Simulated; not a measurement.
# SiSe2: the cost of one run

The runs shown are made with an electronic-structure code. PAW datasets, plane waves, zero pressure. The calculation is spin-unpolarised, and the structure need not be a phase that has been made.

## Step 1: The structure to begin with

In-plane lattice: a = 3.421 Å, b = 3.421 Å, γ = 120.0°; thickness between the outer nuclei 2.78 Å. Around Si lie 6 Se at 2.42 Å; around Se lie 3 Si at 2.42 Å.

As a file:

```xyz
3
Lattice="3.4209 0.0000 0.0000 -1.7105 2.9626 0.0000 0.0000 0.0000 18.0000" Properties=species:S:1:pos:R:3 pbc="T T F"
Si    0.0000    0.0000    9.0000
Se    0.0000    1.9751   10.3901
Se    1.7105    0.9875    7.6099
```
The sheet repeats along a and b alone.

## Step 2: Relaxing with PBE

input.yaml reads:

```yaml
crystal:
  lattice:
    - [3.4209291, 0.0, 0.0]
    - [-1.71046455, 2.9626115051, 0.0]
    - [0.0, 0.0, 18.0]
  atoms:
    - { symbol: Si, position: [0.0, 0.0, 0.5] }
    - { symbol: Se, position: [0.3333333333, 0.6666666667, 0.5772251992] }
    - { symbol: Se, position: [0.6666666667, 0.3333333333, 0.4227748008] }
  periodic: [true, true, false]
kpoints:
  mp_grid: { grid: [12, 12, 1] }
hamiltonian:
  xc: pbe
scf:
  occupations: { method: fermi_dirac, width: 0.02 }
relax:
  f_tol: 0.005
  cell: {}
```

**Question.** How long does this run take on 1 × NVIDIA H100 80GB HBM3 with 2 threads of AMD EPYC 7R13 (Zen 3), shared host, and how much memory does it need?

About 32 s, with a peak of 1.2 GiB on the host.
